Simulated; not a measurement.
BiTeBr as a Janus 1T monolayer at its r2SCAN geometry, run at 4 levels of theory. These are computed values for a non-magnetic cell that may be hypothetical; none is a measurement.

The LDA input:
```yaml
crystal:
  lattice:
    - [4.3206660546, 0.0, 0.0]
    - [-2.1603330273, 3.7418065645, 0.0]
    - [0.0, 0.0, 30.5273283952]
  atoms:
    - { symbol: Bi, position: [0.0, 0.0, 0.2956517365] }
    - { symbol: Te, position: [0.3333333333, 0.6666666667, 0.3524781368] }
    - { symbol: Br, position: [0.6666666667, 0.3333333333, 0.2363235467] }
  periodic: [true, true, false]
kpoints:
  mp_grid: { grid: [12, 12, 1] }
  band_path:
    path:
      - [0.0, 0.0, 0.0]
      - [0.5, 0.0, 0.0]
      - [0.3333333333, 0.3333333333, 0.0]
      - [-0.098958, 0.197917, 0.0]
    npoints: 1
hamiltonian:
  xc: lda
scf:
  occupations: { method: fixed }
  n_extra_bands: 4
output:
  forces: true
  stress: true
  eigenvalues: true
```

Main results, then, where recorded, the levels near the gap in eV from the Fermi energy (columns number the bands from 0), one row a point of the path (Γ, M, K, K–Γ (0.70)):
```
Crystal: 3 atoms, lattice volume = 493.538 Å³
Symmetry: 6 space group operations
Space group: P3m1 (ITA 156)
```
```
Basis set: ecut = 420 eV, 9661 PW (Γ)
k-points: 19 of 144 (time reversal used)
SCF converged after 8 iterations
Free energy (F): -21608.032410 eV
Fermi energy:    -6.407563 eV
--- Forces (eV/Å), atoms counted from 1 ---
  atom   1  Bi      0.00000      0.00000    -0.05549
  atom   2  Te      0.00000      0.00000    -0.28691
  atom   3  Br      0.00000      0.00000      0.34281
--- 2D stress c σ (N/m, compression-positive) ---
       -1.589653       0.000000       0.000000
        0.000000      -1.589653       0.000000
        0.000000       0.000000       0.000000
  P = ½ c Tr σ = -1.5897 N/m
```
```tsv
band_16	band_17	band_18	band_19	band_20	band_21
-0.369	-0.214	-0.214	1.508	2.577	2.577
-1.138	-0.742	-0.719	2.517	3.540	3.678
-1.215	-0.878	-0.404	3.018	3.802	3.995
-0.929	-0.502	0.011	2.367	2.576	3.169
```

With LDA the valence top lies at K–Γ (0.70 of the way from K) and the conduction bottom at Γ, 1.50 eV higher; the smallest vertical gap, at Γ, is 1.72 eV.

**Question.** Another run on the same cell gave
```
Basis set: ecut = 420 eV, 9661 PW (Γ)
k-points: 19 of 144 (time reversal used)
SCF converged after 9 iterations
Free energy (F): -22205.912787 eV
Fermi energy:    -5.977482 eV
--- Forces (eV/Å), atoms counted from 1 ---
  atom   1  Bi      0.00000      0.00000    -0.14378
  atom   2  Te      0.00000      0.00000      0.27379
  atom   3  Br      0.00000      0.00000    -0.13001
--- 2D stress c σ (N/m, compression-positive) ---
        0.718856       0.000000       0.000000
        0.000000       0.718856       0.000000
        0.000000       0.000000       0.000000
  P = ½ c Tr σ = 0.7189 N/m
```
```tsv
band_32	band_33	band_34	band_35	band_36	band_37	band_38	band_39	band_40	band_41	band_42	band_43
-1.155	-1.155	-0.268	-0.268	-0.080	-0.080	0.826	0.826	2.381	2.381	3.080	3.080
-1.492	-1.492	-1.012	-1.012	-0.698	-0.698	2.020	2.020	3.412	3.412	3.855	3.855
-1.496	-1.324	-1.140	-1.089	-0.587	-0.510	2.252	2.858	3.241	4.105	4.137	4.176
-1.274	-1.016	-0.834	-0.721	-0.166	-0.018	1.420	1.677	2.802	2.952	3.234	3.470
```
Which level of theory gave it?

**Answer.** It is PBE+SOC, with spin-orbit coupling since the bands come doubled, on 12×12×1; the blocks that differ from the first input, but for the band path:
```yaml
hamiltonian:
  xc: pbe
scf:
  occupations: { method: fixed }
  n_extra_bands: 8
magnetization:
  noncollinear: true
  spin_orbit: true
```
The PBE+SOC gap is indirect, 0.83 eV (K–Γ (0.75 of the way from K) to Γ), below the direct gap of 0.91 eV at Γ. With the atoms held, the mean in-plane stress is +0.72 N/m (compression positive).

**Question.** Another run on the same cell gave
```
Basis set: ecut = 500 eV, 12525 PW (Γ)
k-points: 19 of 144 (time reversal used)
SCF converged after 8 iterations
Free energy (F): -22200.340904 eV
Fermi energy:    -6.425379 eV
--- Forces (eV/Å), atoms counted from 1 ---
  atom   1  Bi      0.00000      0.00000    -0.00999
  atom   2  Te      0.00000      0.00000      0.00480
  atom   3  Br      0.00000      0.00000      0.00517
--- 2D stress c σ (N/m, compression-positive) ---
       -0.020509       0.000000       0.000000
        0.000000      -0.020509       0.000000
        0.000000       0.000000       0.000000
  P = ½ c Tr σ = -0.0205 N/m
```
```tsv
band_16	band_17	band_18	band_19	band_20	band_21
-0.353	-0.301	-0.301	1.933	2.816	2.816
-1.206	-0.844	-0.809	2.874	3.836	4.047
-1.348	-0.996	-0.424	3.346	4.217	4.342
-1.044	-0.594	0.008	2.700	2.897	3.482
```
Which level of theory gave it?

**Answer.** It is r2SCAN, on 12×12×1; the blocks that differ from the first input, but for the band path:
```yaml
hamiltonian:
  xc: r2scan
```
The r2SCAN gap is indirect, 1.93 eV (K–Γ (0.70 of the way from K) to Γ), below the direct gap of 2.23 eV at Γ. The mean stress is close to zero (-0.02 N/m).

**Question.** In the first input these blocks are replaced (the band path and keys that only write files left aside):
```yaml
kpoints:
  mp_grid: { grid: [6, 6, 1] }
hamiltonian:
  xc: hse06
```
What comes out?

**Answer.**
```
Basis set: ecut = 420 eV, 9661 PW (Γ)
k-points: 7 of 36 (time reversal used)
Exchange kernel: α = 0.2500, screened, ω = 0.2079 Å⁻¹, Wigner–Seitz truncation, v(0) = 1046.8864 eV·Å³, q-mesh 6×6×1
hybrid outer 1: dexx = +8.456e-3 eV, tail = 6.59e-5 eV
hybrid outer 2: dexx = +5.044e-7 eV, tail = 1.14e-8 eV, Δε = 4.03e-3 eV, ΔF = 9.00e-3 eV/Å
hybrid SCF converged: 2 outer / 14 inner (+4 warm-up)
Free energy (F): -22171.160597 eV
Fermi energy:    -6.692780 eV
--- Forces (eV/Å), atoms counted from 1 ---
  atom   1  Bi      0.00000      0.00000      0.03550
  atom   2  Te      0.00000      0.00000    -0.12565
  atom   3  Br      0.00000      0.00000      0.09014
--- 2D stress c σ (N/m, compression-positive) ---
       -0.309293       0.000000       0.000000
        0.000000      -0.309293       0.000000
        0.000000       0.000000       0.000000
  P = ½ c Tr σ = -0.3093 N/m
```
```tsv
band_16	band_17	band_18	band_19	band_20	band_21
-0.338	-0.276	-0.276	2.241	3.238	3.238
-1.296	-0.892	-0.850	3.225	4.294	4.450
-1.449	-1.066	-0.447	3.743	4.639	4.815
-1.105	-0.595	0.036	3.077	3.275	3.913
```
With HSE06 the valence top lies at K–Γ (0.70 of the way from K) and the conduction bottom at Γ, 2.21 eV higher; the smallest vertical gap, at Γ, is 2.52 eV. The mean stress, -0.3 N/m, is small, and the program warns that its thresholds are loose for a hybrid's stress.

The hybrids run on coarser meshes, which limits their stresses and small splittings of levels.

Totals of different functionals, or with and without spin-orbit coupling, can't be compared.

Only the levels marked +SOC include spin-orbit coupling.

For some runs the program warns that the potential is rough where the density is thin, which bears on empty states near the vacuum.

Cost: 7 timed runs behind this (inputs of 3 atoms) took 9.3 s to 3.7 min of wall time each (median 21 s), on 4 threads of Arm Neoverse V1. For example: LDA single point, 9.3 s; PBE band structure, 13 s; PBE relaxation, 16 s; r2SCAN single point, 21 s; r2SCAN relaxation, 37 s; HSE06 single point, 3.7 min. Launch command: `dft run input.yaml --threads 4 --pin off --max-ram 5529MiB --backend cpu --events-out ev --progress --plain --runs-dir out`. Each time covers all that its run computed. The hosts were shared, and the program was a development build.
